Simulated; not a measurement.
**What a trial cell of OsC₃ relaxes into**

Theory: DFT r2SCAN, scalar-relativistic, plane waves, PAW. Cutoff 500 eV, Γ-centred k mesh, Gaussian smearing, no spin polarisation in the final step.

OsC₃ was placed on the A15 structure type (Pm-3n, No. 223), with Os in place of Si, C in place of Cr, at a guessed volume.

```
Os C
1.0
     4.21085    0.00000    0.00000
     0.00000    4.21085    0.00000
     0.00000    0.00000    4.21085
Os C
2 6
Direct
  0.00000 0.00000 0.00000
  0.50000 0.50000 0.50000
  0.00000 0.50000 0.25000
  0.00000 0.50000 0.75000
  0.25000 0.00000 0.50000
  0.75000 0.00000 0.50000
  0.50000 0.75000 0.00000
  0.50000 0.25000 0.00000
```

Cell and atoms relax at zero pressure; the relaxation can't lower the symmetry of the start. After a coarse first stage the cell is made exact in the group found at 0.06 Å.

Energies over the elements count from the elements' standard structures at the same level, with no empirical corrections.

(1) Describe the relaxed structure.

(2) What are its volume, energy, density and gap?

Results:

(1) It keeps Pm-3n (No. 223). The result has the A15 structure. Conventional cell: a = 4.025 Å. Around Os lie 12 C at 2.25 Å; around C lie 2 C at 2.01 Å, 4 Os at 2.25 Å and 8 C at 2.46 Å.

```cif
data_structure
_symmetry_space_group_name_H-M 'Pm-3n'
_symmetry_Int_Tables_number 223
_cell_length_a 4.0253
_cell_length_b 4.0253
_cell_length_c 4.0253
_cell_angle_alpha 90.000
_cell_angle_beta 90.000
_cell_angle_gamma 90.000
_cell_volume 65.22
loop_
_atom_site_label
_atom_site_type_symbol
_atom_site_symmetry_multiplicity
_atom_site_Wyckoff_symbol
_atom_site_fract_x
_atom_site_fract_y
_atom_site_fract_z
_atom_site_occupancy
Os1 Os 2 a 0.00000 0.00000 0.00000 1
C1 C 6 c 0.00000 0.50000 0.25000 1
```

(2) The volume per atom is 8.15 Å³, the density is 11.52 g/cm³ and the energy over the elements is 2.55 eV/atom. The gap on the 10×10×10 mesh is 0 eV (a metal).

The final run used a 10×10×10 mesh on its 8-atom cell and 0.10 eV smearing. For metals, differences of a few meV/atom aren't resolved. Spin–orbit coupling is left out. A structure relaxed within its symmetry needn't be a true minimum.

Cost: 3 runs of about 0.62 core-minutes in all, on Intel Xeon 6975P-C (Granite Rapids) (shared hosts).